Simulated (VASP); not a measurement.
# AlP: single point with PBE

The system is AlP.

```xyz
2
Lattice="0.0000 2.5249 2.5249 2.5249 0.0000 2.5249 2.5249 2.5249 0.0000" Properties=species:S:1:pos:R:3 pbc="T T T"
Al    0.0000    0.0000    0.0000
P     2.5249    2.5249    2.5249
```

The cell was built by a generator and needn't be a form met in nature.

```json
{"Program": "VASP 6.6.1", "Task": "single point", "Functional": "PBE", "Potentials or basis": "VASP PAW PBE potentials, release 64 (Al, P)", "Cutoff": "520 eV", "k mesh": "8 × 8 × 8", "Occupations": "fermi-dirac, width 0.02 eV", "Spin": "no spin polarisation", "Dipole correction": "no", "Further INCAR settings": "ALGO = Normal; EDIFF = 1e-07; NBANDS = 11"}
```

| Item | Value |
| --- | --- |
| Pressure | 1.2 GPa |
| Band gap on the k mesh | none (metal or under the smearing width) |

Levels at points of the mesh, in eV from the Fermi level:
| k point | band 1 | band 2 | band 3 | band 4 | band 5 | band 6 | band 7 | band 8 |
| --- | --- | --- | --- | --- | --- | --- | --- | --- |
| (0.00, 0.00, 0.00) | -13.30 | 0.18 | 0.18 | 0.18 | 3.57 | 5.70 | 5.70 | 5.70 |
| (0.50, 0.00, 0.00) | -10.59 | -7.53 | -0.46 | -0.46 | 3.22 | 3.22 | 3.35 | 6.59 |
| (0.50, 0.50, 0.00) | -9.75 | -6.18 | -2.73 | -2.73 | -1.57 | 2.00 | 10.76 | 11.82 |

It took 4.9 s on 1 thread of Intel(R) Xeon(R) 6975P-C (Granite Rapids) (shared host), peak memory 0.15 GiB.
